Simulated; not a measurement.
The calculation used DFT PBE, scalar-relativistic, plane waves, PAW. All cells share a 420 eV cutoff and Γ-centred k meshes spaced about 0.3 Å⁻¹ or finer (0.25 for metals, 2π included). Collinear spin in cells that started with moments and kept them past the coarse steps, no spin elsewhere.

All energies are static (0 K, no zero-point motion). All come from trial cells, and lower structures may exist.

Task: These unrelaxed guesses for Na2Fe2S3 are each relaxed within their symmetry. Order them by the energy at which they end, lowest first.
A.

```
Na Fe S
1.0
    -2.75186    2.75186    4.38332
     2.75186   -2.75186    4.38332
     2.75186    2.75186   -4.38332
Na Fe S
2 2 3
Direct
  0.50000 0.00000 0.50000
  0.00000 0.50000 0.50000
  0.75018 0.75018 0.00000
  0.24982 0.24982 0.00000
  0.50000 0.50000 0.00000
  0.75000 0.25000 0.50000
  0.25000 0.75000 0.50000
```

B.

```
Na Fe S
1.0
     4.45556    0.00000    0.00000
     0.00000    4.45556    0.00000
     0.00000    0.00000    7.18450
Na Fe S
2 2 3
Direct
  0.50000 0.00000 0.88732
  0.00000 0.50000 0.88732
  0.50000 0.00000 0.45991
  0.00000 0.50000 0.45991
  0.50000 0.50000 0.70826
  0.00000 0.00000 0.81225
  0.50000 0.50000 0.92360
```

C.

```
Na Fe S
1.0
     4.72267    0.00000    0.00000
    -2.36133    4.08995    0.00000
     0.00000    0.00000    7.17223
Na Fe S
2 2 3
Direct
  0.33333 0.66667 0.58398
  0.66667 0.33333 0.41602
  0.00000 0.00000 0.83132
  0.00000 0.00000 0.16868
  0.33333 0.66667 0.18399
  0.66667 0.33333 0.81601
  0.00000 0.00000 0.50000
```

D.

```
Na Fe S
1.0
     3.05599    1.76438    5.05131
    -3.05599    1.76438    5.05131
     0.00000   -3.52875    5.05131
Na Fe S
2 2 3
Direct
  0.00000 0.00000 0.00000
  0.50000 0.50000 0.50000
  0.65760 0.65760 0.65760
  0.34240 0.34240 0.34240
  0.50000 0.50000 0.00000
  0.00000 0.50000 0.50000
  0.50000 0.00000 0.50000
```

Result: C (ends in P-3m1, 0 meV/atom), A (ends in I4/mmm, 19 meV/atom), B (ends in P4mm, 88 meV/atom), D (ends in R-3m, 147 meV/atom).

No Hubbard U is applied to the 3d shell of Fe. Another magnetic order may lie lower. Trial moments died out on the coarse mesh in R-3m; another magnetic start might hold. Cells relaxed within their symmetry can be saddle points. Some types were kept out of the candidates beforehand, so the set may lack a known form.

Timing: 8 of the runs behind this (inputs of 7 atoms; 2 unconverged or failed) lasted 77 s to 14 min of wall time each (median 2.7 min), on one thread of Arm Neoverse V1. Launch command: `dft run input.yaml --threads 1 --pin off --max-ram 2560MiB --backend cpu --events-out ev --progress --plain --runs-dir out`. The hosts were shared with other jobs. The program was a development build.
